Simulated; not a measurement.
# Charge transition levels of Si started in the widest void in β-Si3N4 (first site at 0.068, 0.075, 0.448 in fractions of the cell)

Supercell of 43 atoms (a = 7.625 Å, b = 7.625 Å, c = 8.731 Å, α = 90.00°, β = 90.00°, γ = 120.00°), the single k point (¼, ¼, ¼) without its symmetry partners, the program with PAW and plane waves, without spin–orbit coupling. Each charge state was relaxed with PBEsol; other functionals are single points on PBEsol atoms; where several starts ran, each row takes the lowest. The valence top and gap of the host come from its small cell on a dense mesh, with the band extrema sought between the mesh points, lined up by the mean potential. Energies hold the monopole and alignment terms (assumed dielectric constant 8) and put the Fermi level at the host's valence top.

PBEsol (host gap 4.19 eV):

| charge | energy less that of q = +4 (eV) | moment (μB) | nearest atoms to the placed atom or the middle of the vacant sites (Å) |
| --- | --- | --- | --- |
| +4 | 0.000 | 0 (no spin) | N 1.89, N 1.91, N 2.06, N 2.10 |
| +3 | -2.218 | 1.0 | N 1.92, N 2.01, N 2.01, Si 2.44 |
| +2 | -3.731 | 0 (no spin) | N 2.08, N 2.08, N 2.49, N 2.55 |
| +1 | -2.536 | 1.0 | N 2.50, N 2.52, N 2.52, N 2.53 |
| 0 | -0.039 | 0 (no spin) | N 2.15, N 2.18, Si 2.37, Si 2.56 |
| −1 | 3.351 | 1.0 | N 2.13, Si 2.30, N 2.64, Si 2.73 |

(1) Where do the PBEsol transition levels lie? A level (q/q′) is [E(q′) − E(q)]/(q − q′).

HSE06 (host gap 5.76 eV):

```
charge  energy less that of q = +4 (eV)  moment (μB)  nearest atoms to the placed atom or the middle of the vacant sites (Å)
    +4                            0.000  0 (no spin)                                          N 1.89, N 1.91, N 2.06, N 2.10
    +2                           -2.495  0 (no spin)                                          N 2.08, N 2.08, N 2.49, N 2.55
    +1                           -0.529          1.0                                          N 2.50, N 2.52, N 2.52, N 2.53
     0                            2.928  0 (no spin)                                        N 2.15, N 2.18, Si 2.37, Si 2.56
    −1                            7.240          1.0                                        N 2.13, Si 2.30, N 2.64, Si 2.73
```

(2) Where do the HSE06 transition levels lie? A level (q/q′) is [E(q′) − E(q)]/(q − q′).

A level within a few tenths of an eV of an edge may be shallow, or near the edge only because that functional's gap is too small. A cell of this size at one k point can't place a shallow carrier.

Each state relaxed from few starts and may have missed a lower structure; the structure can change with the charge, also beyond the atoms listed.

The alignment term reaches 1.93 eV here, and the levels are uncertain by a good part of that.

A level outside the gap means that one of its two charge states isn't stable for a Fermi level in the gap, in this cell.

Answers

(1) Among the charges computed, from the valence top: (+4/+3) at -2.22 eV, below the gap; (+3/+2) at -1.51 eV, below the gap; (+2/+1) at 1.20 eV; (+1/0) at 2.50 eV; (0/−1) at 3.39 eV.

(2) Among the charges computed, from the valence top: (+4/+2) at -1.25 eV, below the gap, across charges that are missing here (it is a level only if those are never the lowest); (+2/+1) at 1.97 eV; (+1/0) at 3.46 eV; (0/−1) at 4.31 eV.

Both functionals make the interstitial silicon amphoteric among the charges computed: +2 is lowest near the valence top and −1 near the conduction edge, with +1 and neutral each lowest in between. It can therefore trap holes as a deep donor and electrons as a deep acceptor. That +3 and +4 find no place in the gap fits silicon's valence shell: the 3p electrons are given up first, while the more tightly bound 3s pair probably stays on the atom in +2.

The surroundings suggest a competition between Si–N and Si–Si bonding. The neutral and negative states have a silicon neighbour at about a normal Si–Si bond length, so the added electrons probably enter orbitals shared with the host's silicon. The change isn't steady, though: +3 also has a fairly close silicon neighbour, while +1 sits far from all its listed neighbours.

The neutral state was computed only without spin; a lower triplet, plausible for silicon with two p electrons, would lower (+1/0) and raise (0/−1), widening the neutral range.

Wall time of the runs, where recorded: PBEsol single point (4 runs, 2 to 42 atoms), 2.1 to 6.9 s each on 7 to 8 threads, plus one NVIDIA GB300 GPU for one of the runs; PBEsol relaxation (6 runs, 43 atoms), 4.5 to 45 s each on 7 to 8 threads, plus one NVIDIA GB200 GPU for 3 of the runs; HSE06 single point (8 runs, 2 to 43 atoms), 4.8 to 89 s each on 2 to 8 threads, plus one NVIDIA GB200 GPU for 3 of the runs. They ran on 2 to 8 threads of Arm Neoverse V2 (where recorded), plus one NVIDIA GB200 or GB300 GPU for 7 of the runs. Launch command of the longest: `dft run in.yaml --threads 7 --pin off --max-ram 13300MiB --runs-dir r --events-out ev --progress --plain`. This isn't a like-for-like benchmark. Some machines were shared, so the times are rough. The program was a development build.
